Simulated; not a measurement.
Theory: DFT PBE, scalar-relativistic, plane waves, PAW. All cells share a 420 eV cutoff and Γ-centred k meshes spaced at most about 0.3 Å⁻¹ (about 0.25 or finer for metals, 2π included). No spin polarisation.

All energies are static (0 K, no zero-point motion).

Two relaxed structures of In₂Sb₃O:

A. Space group P-3m1 (No. 164), trigonal, a = 3.837 Å, c = 11.614 Å. In has 3 O at 2.56 Å and 3 Sb at 3.28 Å; around Sb on a site of symmetry 3m lie 3 Sb at 3.06 Å and 3 In at 3.28 Å; Sb on a site of symmetry -3m has 6 Sb at 3.06 Å and 6 Sb at 3.84 Å; O has 6 In at 2.56 Å.

B. Space group P3m1 (No. 156), trigonal, a = 4.219 Å, c = 10.715 Å. Around In on its first site lie 3 O at 2.62 Å and 3 Sb at 3.29 Å; In on its second site has 3 Sb at 2.93 Å and 3 Sb at 3.24 Å; Sb on its first site has 3 In at 2.93 Å and 3 In at 3.29 Å; Sb on its second site has 3 Sb at 2.99 Å and 3 In at 3.24 Å; around O lie 1 Sb at 2.02 Å and 3 In at 2.62 Å; 1 more site not described.

Question: Which is lower in energy, and by how much?

Answer: B is lower, by 13 meV/atom. A has space group P-3m1 (No. 164), 24.7 Å³/atom and no gap on its mesh; B has space group P3m1 (No. 156), 27.5 Å³/atom and no gap. Counting In or Sb atoms around O (for each partner element, those within 1.25 times its shortest distance or 1.15 times the sum of covalent radii, where it is the nearest in units of that sum or under 1.3; a plus sign parts groups by distance over the sum of covalent radii; the shortest distance is added where it exceeds 1.18 times the sum of covalent radii), A has O 6 from 2.6 Å and B has O 1+3. A and B both hold Sb–Sb nets. The lower one is the more open, so pressure narrows the difference. Both come from invented guesses. The lowest form computed isn't among them: it has space group P-4m2 (No. 115), 26.3 Å³/atom and lies 44 meV/atom below the best shown.

For metals, differences of a few meV/atom aren't resolved. These runs have no spin–orbit coupling, which can matter for Sb. Cells relaxed within their symmetry can be saddle points. Some types were kept out of the candidates beforehand, so the set may lack a known form.
